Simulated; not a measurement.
An input:

```yaml
crystal:
  lattice:
    - [-1.1871780774, 1.1871780774, 1.1871780774]
    - [1.1871780774, -1.1871780774, 1.1871780774]
    - [1.1871780774, 1.1871780774, -1.1871780774]
  atoms:
    - { symbol: C, position: [0.0, 0.0, 0.0] }
hamiltonian:
  xc: pbe
  pseudopotentials:
    kind: paw
    paw:
      C: "pseudopotentials/C.paw"
basis:
  ecutwfc: 420
  fft_grid_basis: typed
kpoints:
  mp_grid: { grid: [30, 30, 30], shift: [0, 0, 0] }
magnetization:
  spin_polarized: false
scf:
  occupations: { method: fermi_dirac, width: 0.1 }
```

Output

```
Engine: dft, x86_64-unknown-linux-gnu
Pseudopotentials: kind: paw
Pseudopotential: C, paw, valence charge 4, recommended cutoff 420 eV (normal) 
Functional definition: PBE
  parameter kappa = 0.804
  parameter beta = 0.06672455060314922
  exchange = pbe_x(kappa = kappa, mu = beta*pi^2/3)
  correlation = pbe_c(beta = beta)
Crystal: 1 atoms, lattice volume = 6.693 Å³
Basis set: ecut = 420 eV, 135 PW (Γ)
Bands: 6, of which v1, the nominal top of the filled ones, is band 2 counted from 1 (1 counted from 0)
Symmetry: 48 space group operations
Space group: Im-3m (ITA 229), of the structure as read, at distance tolerance 1.9e-5 Å
k-points: 752 of 27000
Non-local potential: C, projectors of the file, l = 0: 2, l = 1: 2, l = 2: 1
PAW form: soft (Blöchl's): semilocal exchange-correlation on the pseudo side does not see the compensation charge
PAW one-centre angular grid: C, 110 points (default); XC on 64 Gauss nodes
Initial density: superposition of atomic densities (neutral atoms: chi_scale 0, normalization atom), corrected by the library's trained network
Initial wavefunctions: pseudopotential atomic-orbital guess
Functional: x = pbe(κ = 0.804, μ = 0.2195149727645171), c = pbe(β = 0.06672455060314922)
SCF iter   1: F=—  HF=-246.587142 eV  |F-HF|=—  |Δ(HF+E_count)|=         —  Δρ=2.10e-3  dr2=6.19e-5  ethr=1.77e-3  ⟨swp⟩=5.0  Hψ=34718  notcnv=0
SCF iter   2: F=—  HF=-246.587040 eV  |F-HF|=—  |Δ(HF+E_count)|=   1.02e-4  Δρ=1.34e-3  dr2=4.46e-5  ethr=1.55e-6  ⟨swp⟩=1.9  Hψ=11439  notcnv=0
SCF iter   3: F=—  HF=-246.587093 eV  |F-HF|=—  |Δ(HF+E_count)|=   5.31e-5  Δρ=6.01e-4  dr2=1.49e-5  ethr=1.11e-6  ⟨swp⟩=2.0  Hψ=5911  notcnv=0
SCF iter   4: F=—  HF=-246.587089 eV  |F-HF|=—  |Δ(HF+E_count)|=   4.05e-6  Δρ=2.54e-4  dr2=2.66e-6  ethr=3.72e-7  ⟨swp⟩=1.0  Hψ=4452  notcnv=0
iter 5 did not close the SCF: its close was put off for the readings that it lacked (scf_convergence_deferred on its scf_iter line)
SCF iter   5: F=-246.587088 eV  HF=-246.587088 eV  |F-HF|=1.17e-8  |Δ(HF+E_count)|=   9.43e-7  Δρ=2.58e-5  dr2=2.84e-8  ethr=6.65e-8  ⟨swp⟩=2.1  Hψ=5876  notcnv=0
SCF iter   6: F=-246.587088 eV  HF=-246.587088 eV  |F-HF|=2.47e-9  |Δ(HF+E_count)|=   6.87e-9  Δρ=1.17e-5  dr2=5.82e-9  ethr=7.11e-10  ⟨swp⟩=1.0  Hψ=11121  notcnv=0
SCF 1 converged in 6 iterations: F = -246.587088 eV  dr2 = 5.82e-9
SCF converged after 6 iterations
Free energy (F): -246.587088 eV
Harris-Foulkes:  -246.587088 eV  (|F-HF|=2.47e-9)
Internal energy: -246.575024 eV  (E = F + TS)
E sigma→0 (E₀):  -246.581056 eV
Entropy (-TS):   -0.012064 eV (-12.064 meV/atom)
Fermi energy:    11.505112 eV
--- Per-component energies (eV) ---
  E_band       = 16.876747
  E_kinetic    = 79.433937
  E_local      = -38.689452  (includes V_loc(G=0)·N_el)
  E_nonlocal   = 28.264601
  E_hartree    = 4.865274
  E_xc         = -46.511660
  E_vxc        = -57.557144  (∫ρ·V_xc dr)
  E_paw        = -97.372230  (= ΣΔE_a)
  E_vpaw       = -4.306032  (= ΣTr[D̂ρ^β])
  E_aug_tail   = 0.000002  (compensation charges beyond the density's cutoff)
  E_ewald      = -176.565496
  E_smearing   = -0.012064  (= −TS)
  E_closure    = 0.000000  (closes the sum)
  Σ components = -246.587088   (vs F -246.587088, Δ=0.00e0)
```

Launched by

```sh
dft run input.yaml --threads 1 --pin off --max-ram 3584MiB --backend cpu --events-out ev --progress --plain --runs-dir out
```

On 1 thread of Intel(R) Xeon(R) Platinum 8259CL CPU @ 2.50GHz (Skylake/Cascade Lake) (shared host) this took about 4 s of wall time and 3.7 s of CPU time.
